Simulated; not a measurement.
Input

```yaml
crystal:
  lattice:
    - [0.0, 2.635171402, 2.635171402]
    - [2.635171402, 0.0, 2.635171402]
    - [2.635171402, 2.635171402, 0.0]
  atoms:
    - { symbol: Ru, position: [0.125, 0.125, 0.125] }
    - { symbol: Ru, position: [0.875, 0.875, 0.875] }
hamiltonian:
  xc: pbesol
  pseudopotentials:
    kind: paw
    paw:
      Ru: "pseudopotentials/Ru.paw"
basis:
  ecutwfc: 420
  fft_grid_basis: typed
kpoints:
  mp_grid: { grid: [10, 10, 10], shift: [0, 0, 0] }
magnetization:
  spin_polarized: false
scf:
  occupations: { method: fermi_dirac, width: 0.1 }
relax:
  max_steps: 60
  f_tol: 0.01
  cell: {}
output:
  write_density: true
  write_potential: true
  elf: true
  volumetric_format: npy
```

Output

```
Warning: the record states the generating functional pbe (its physics header spells it `PBE`), which answers neither for hamiltonian.xc's functional nor for the pbesol family's — results may be inconsistent (PPs are generated against a specific XC)
Engine: dft, aarch64-unknown-linux-gnu
Pseudopotentials: kind: paw
Pseudopotential: Ru, paw, valence charge 16, recommended cutoff 420 eV (normal) 
Functional definition: PBEsol
  exchange = pbesol_x
  correlation = pbesol_c
Crystal: 2 atoms, lattice volume = 36.598 Å³
Basis set: ecut = 420 eV, 725 PW (Γ), exchange–correlation on 50×50×50 points (8 copies of the dense FFT grid, shifted against one another)
Bands: 20, of which v1, the nominal top of the filled ones, is band 16 counted from 1 (15 counted from 0)
Symmetry: 48 space group operations
Space group: Fd-3m (ITA 227), of the structure as read, at distance tolerance 3.3e-5 Å
k-points: 47 of 1000
Non-local potential: Ru, projectors of the file, l = 0: 3, l = 1: 2, l = 2: 2, l = 3: 1
PAW form: soft (Blöchl's): semilocal exchange-correlation on the pseudo side does not see the compensation charge
PAW frozen core: Ru, regenerated for the run's functional, and the local potential with it (the file was generated under x = pbe(κ = 0.804, μ = 0.2195149727645171), c = pbe(β = 0.06672455060314922))
PAW one-centre angular grid: Ru, 590 points (default); XC on 64 Gauss nodes
Initial density: superposition of atomic densities (neutral atoms: chi_scale 0, normalization atom), corrected by the library's trained network
Initial wavefunctions: pseudopotential atomic-orbital guess
Functional: x = pbesol(κ = 0.804, μ = 0.12345679012345678), c = pbesol(β = 0.046)
SCF iter   1: F=—  HF=-11630.186095 eV  |F-HF|=—  |Δ(HF+E_count)|=         —  Δρ=4.26e-3  dr2=1.95e-3  ethr=1.77e-3  ⟨swp⟩=5.2  Hψ=4181  notcnv=0
SCF iter   2: F=—  HF=-11630.186253 eV  |F-HF|=—  |Δ(HF+E_count)|=   1.58e-4  Δρ=2.46e-3  dr2=7.31e-4  ethr=6.09e-6  ⟨swp⟩=2.1  Hψ=1673  notcnv=0
SCF iter   3: F=—  HF=-11630.186430 eV  |F-HF|=—  |Δ(HF+E_count)|=   1.76e-4  Δρ=3.60e-4  dr2=4.52e-5  ethr=2.28e-6  ⟨swp⟩=2.2  Hψ=1551  notcnv=0
SCF iter   4: F=—  HF=-11630.186439 eV  |F-HF|=—  |Δ(HF+E_count)|=   9.66e-6  Δρ=1.14e-4  dr2=6.07e-6  ethr=1.41e-7  ⟨swp⟩=1.9  Hψ=1162  notcnv=0
SCF iter   5: F=—  HF=-11630.186440 eV  |F-HF|=—  |Δ(HF+E_count)|=   7.96e-7  Δρ=3.33e-5  dr2=2.55e-7  ethr=1.90e-8  ⟨swp⟩=2.4  Hψ=1276  notcnv=0
SCF iter   6: F=-11630.186440 eV  HF=-11630.186440 eV  |F-HF|=8.73e-10  |Δ(HF+E_count)|=   3.35e-8  Δρ=4.14e-6  dr2=3.59e-9  ethr=3.13e-10  ⟨swp⟩=7.4  Hψ=5430  notcnv=0
SCF 1 converged in 6 iterations: F = -11630.186440 eV  dr2 = 3.59e-9
relax step   1: F+E_penalty+E_count = -11630.18644005 eV  Δ(F+E_penalty+E_count) = +0.000e0 eV  max|allowed force component| = 3.238e-17 eV/Å  Δτ_max = 0.0000 Å  P = +14.574 GPa  Ω = 36.598 Å³  (6 SCF iters, dr2 threshold 1.00e-7 eV, accepted)
Crystal: 2 atoms, lattice volume = 40.075 Å³
...
SCF 5 converged in 8 iterations: F = -11630.296817 eV  dr2 = 9.44e-16
relax step   5: F+E_penalty+E_count = -11630.29681735 eV  Δ(F+E_penalty+E_count) = -5.497e-4 eV  max|allowed force component| = 1.758e-16 eV/Å  Δτ_max = 0.0000 Å  P = +0.020 GPa  Ω = 39.181 Å³  stress off target by 1.99e-2 GPa  SCF on the basis re-selected at this cell (its energy is not comparable with the rows above)  (8 SCF iters)
basis re-selected at this cell: Δ(F+E_penalty+E_count) = -5.497e-4 eV, ΔP = +0.000 GPa vs the last step (what re-selecting the basis moved, of the pressure what is left beyond the Pulay correction that the steps carried, after the strain that the cell walked since its last selection, with what the two solves' SCF thresholds leave and, on support functions, any second-order correction that the steps lacked; it is no measure of the basis error at this ecutwfc). The dense FFT grid was sized anew with the basis: this SCF ran on 27×27×27 points, the steps before it on 25×25×25, so part of this shift can come from that change (see relax.cell in the input reference). This SCF's stress stands 1.99e-2 GPa from its target on what of the cell is left free (relax.cell.stress_tol is 5.00e-2 GPa) and its largest allowed force component is 1.76e-16 eV/Å (relax.f_tol is 1.00e-2 eV/Å): within both
SCF converged after 8 iterations
Free energy (F): -11630.296817 eV
Harris-Foulkes:  -11630.296817 eV  (|F-HF|=3.64e-12)
Internal energy: -11630.238850 eV  (E = F + TS)
E sigma→0 (E₀):  -11630.267834 eV
Entropy (-TS):   -0.057967 eV (-28.984 meV/atom)
Fermi energy:    14.706651 eV
--- Per-component energies (eV) ---
  E_band       = -377.105933
  E_kinetic    = 1030.347576
  E_local      = -3810.594415  (includes V_loc(G=0)·N_el)
  E_nonlocal   = 694.312214
  E_hartree    = 1315.573047
  E_xc         = -376.117909
  E_vxc        = -473.579510  (∫ρ·V_xc dr)
  E_paw        = -6801.200849  (= ΣΔE_a)
  E_vpaw       = -448.737457  (= ΣTr[D̂ρ^β])
  E_aug_tail   = -0.000437  (compensation charges beyond the density's cutoff)
  E_ewald      = -3683.064669
  E_core_change = 0.506592  (= ΣΔE_core)
  E_smearing   = -0.057967  (= −TS)
  E_closure    = 0.000000  (closes the sum)
  Σ components = -11630.296817   (vs F -11630.296817, Δ=0.00e0)
--- Forces (eV/Å), atoms counted from 1 ---
  atom   1  Ru     0.00000000     0.00000000     0.00000000
  atom   2  Ru    -0.00000000    -0.00000000    -0.00000000
  max |Σ_I F_I| component: 7.40e-17 eV/Å
--- Stress (GPa, compression-positive) ---
        0.019891       0.000000       0.000000
        0.000000       0.019891       0.000000
        0.000000       0.000000       0.019891
  P = ⅓ Tr σ = 0.0199 GPa (0.199 kbar)
--- Band table (eV; the first three rows and the last of 47) ---
  k-point 0: bands = ["-58.1994", "-57.6286", "-28.4637", "-28.4637", "-28.4637", "-27.4981", "-27.4981", "-27.4981", "8.9896", "10.7353", "10.7353", "11.3852", "11.3852", "11.3852", "14.2144", "14.2144", "14.2144", "16.6715", "16.6715", "27.2844"]
  k-point 1: bands = ["-58.1892", "-57.6392", "-28.4750", "-28.4750", "-28.4617", "-27.5003", "-27.4861", "-27.4861", "9.1774", "10.6437", "10.6437", "11.3806", "11.5407", "11.5407", "14.0553", "14.1847", "14.1847", "16.6637", "16.6637", "25.9225"]
  k-point 2: bands = ["-58.1605", "-57.6693", "-28.5033", "-28.5033", "-28.4568", "-27.5058", "-27.4561", "-27.4561", "9.6879", "10.5531", "10.5531", "11.4016", "11.7474", "11.7474", "13.6778", "14.1852", "14.1852", "16.6209", "16.6209", "23.6945"]
  k-point 46: bands = ["-57.9176", "-57.9176", "-28.6814", "-28.6814", "-27.9809", "-27.9809", "-27.2721", "-27.2721", "9.9726", "9.9726", "11.7404", "11.7404", "12.8452", "12.8452", "13.3268", "13.3268", "16.8927", "16.8927", "18.2558", "18.2558"]
--- Relaxed structure (4 steps of the walk, 4 accepted, 1 SCFs on fresh bases) ---
  F+E_penalty+E_count = -11630.29681735 eV   max|allowed force component| = 1.758e-16 eV/Å   (the final SCF, on the basis selected at the relaxed cell)
  cell:  # Å, volume = 39.1813 Å³
    - [-9.935975464146399e-34, 2.6957717555734817, 2.6957717555734817]
    - [2.6957717555734817, -1.4649194594574822e-33, 2.6957717555734817]
    - [2.6957717555734817, 2.6957717555734817, -1.5031347497041992e-33]
  atoms:
    - { symbol: Ru, position: [0.125, 0.125, 0.125] }
    - { symbol: Ru, position: [0.8750000000000001, 0.8750000000000001, 0.8750000000000001] }
```

Time and hardware: the PBEsol relaxation behind this (2 atoms in its input) needed 5.4 s of wall time on 2 threads (processor not recorded). The program was a development build.
